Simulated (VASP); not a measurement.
Wanted: the native input for a VASP 6.6.1 run.

| Item | Value |
| --- | --- |
| Task | single point |
| Functional | PBE |
| Potentials or basis | VASP PAW PBE potentials, release 64 (Mg, Zn, O) |
| Cutoff | 520 eV |
| k mesh | 4 × 4 × 4 |
| Occupations | gaussian, width 0.1 eV |
| Spin | no spin polarisation |
| Dipole correction | no |
| Further INCAR settings | LREAL = Auto; ALGO = Fast; EDIFF = 1e-06; NBANDS = 81 |

The structure of MgZn7O8 lies in POSCAR:

```
MgZn7O8
1.0
    3.2537500000      0.0000000000      5.1918750000
    3.2537500000      0.0000000000     -5.1918750000
   -3.2537500000      5.6356603151      0.0000000000
Mg Zn O
1 7 8
Direct
    0.1666666700      0.1666666700      0.3333333300
    0.1666666700      0.1666666700      0.8333333300
    0.6666666700      0.6666666700      0.3333333300
    0.6666666700      0.6666666700      0.8333333300
    0.0833333300      0.5833333300      0.1666666700
    0.5833333300      0.0833333300      0.1666666700
    0.0833333300      0.5833333300      0.6666666700
    0.5833333300      0.0833333300      0.6666666700
    0.3576666700      0.9756666700      0.3333333300
    0.8576666700      0.4756666700      0.3333333300
    0.3576666700      0.9756666700      0.8333333300
    0.8576666700      0.4756666700      0.8333333300
    0.2743333300      0.3923333300      0.1666666700
    0.2743333300      0.3923333300      0.6666666700
    0.7743333300      0.8923333300      0.1666666700
    0.7743333300      0.8923333300      0.6666666700
```

The cell comes from a database or a generator and needn't be the stable form of this composition.

These files were run (other wordings do the same):

INCAR

```
PREC = Accurate
ENCUT = 520
EDIFF = 1E-6
ISMEAR = 0
SIGMA = 0.1
LREAL = Auto
LASPH = True
NELM = 100
ALGO = Fast
ISIF = 2
LWAVE = False
LCHARG = True
GGA = PE
LELF = True
LVHAR = True
NBANDS = 81
```

KPOINTS

```
regular mesh
0
Gamma
  4 4 4
```

Potentials or basis: VASP PAW PBE potentials, release 64 (Mg, Zn, O).

Command:

```bash
$ cat potpaw_PBE.64/Mg/POTCAR potpaw_PBE.64/Zn/POTCAR potpaw_PBE.64/O/POTCAR > POTCAR
$ mpirun -np 1 vasp_std > vasp.out
```

It gave:

```
Pressure               : 5.4 GPa
Largest force          : 0.300 eV/Å
Band gap on the k mesh : 1.07 eV, direct
```

Run time: 13 min on 1 thread of Intel(R) Xeon(R) Platinum 8259CL CPU @ 2.50GHz (Skylake/Cascade Lake), on a shared host, peak memory 0.46 GiB.
